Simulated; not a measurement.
# zincblende-structured PtAs

Method: PBE, scalar-relativistic; no spin polarisation; PAW, 420 eV, Γ-centred 12×12×12 mesh, 0.05 eV Gaussian smearing. The datasets are the program's generated set soft_2.

```
Pt As
1.0
     0.00000    2.81295    2.81295
     2.81295    0.00000    2.81295
     2.81295    2.81295    0.00000
Pt As
1 1
Direct
  0.00000 0.00000 0.00000
  0.25000 0.25000 0.25000
```

The start was a prototype's sites filled with these elements, not a measured cell.

The geometry was relaxed with PBE and stays fixed; the gap of the first row includes a band path, the others are on their meshes. A negative pressure means that the level wants a smaller cell.

| level | k-mesh | gap (eV) | P (GPa) | rough cost (core-min) |
| --- | --- | --- | --- | --- |
| PBE | 12×12×12 | metal | 0.0 | – |

(1) One more run on this cell gave a gap of zero (metallic), a pressure of -4.6 GPa. Which level was it?
A. PBEsol (12×12×12)
B. PBE with spin–orbit coupling (12×12×12)
C. LDA (12×12×12)
D. r²SCAN (12×12×12, 500 eV)

(2) One more run on this cell gave a gap of zero (metallic), a pressure of -7.1 GPa. Which level was it?
A. LDA (12×12×12)
B. PBE with spin–orbit coupling (12×12×12)
C. r²SCAN (12×12×12, 500 eV)
D. PBEsol (12×12×12)

Answers:

(1) A.

(2) A.

The levels offered and not asked for:
| level | k-mesh | gap (eV) | P (GPa) | rough cost (core-min) |
| --- | --- | --- | --- | --- |
| r²SCAN | 12×12×12, 500 eV | metal | -3.5 | 0.27 |
| PBE with spin–orbit coupling | 12×12×12 | metal | -0.3 | 0.8 |

**Reading the ladder.**

To first order a pressure P at this geometry moves the equilibrium volume by ΔV/V ≈ P/B0, with B0 = 107 GPa from PBE's equation of state: r²SCAN −3.51/107.3 = −3.3 %, about 21.5 Å³/atom; PBEsol −4.61/107.3 = −4.3 %, about 21.3 Å³/atom; LDA −7.05/107.3 = −6.6 %, about 20.8 Å³/atom (from 22.26). These are estimates, not relaxations, and those over 6 % overshoot where the cell shrinks, since it stiffens.

The pressures rise from LDA over PBEsol to PBE. The gradient terms favour an uneven density and so weaken the binding; PBEsol's are smaller than PBE's, and LDA has none.

The cell is a metal with an odd number of electrons, and spin polarisation wasn't tried.

Pressures are a third of the stress tensor's trace; costs are rough, on shared cores (Arm Neoverse V2).
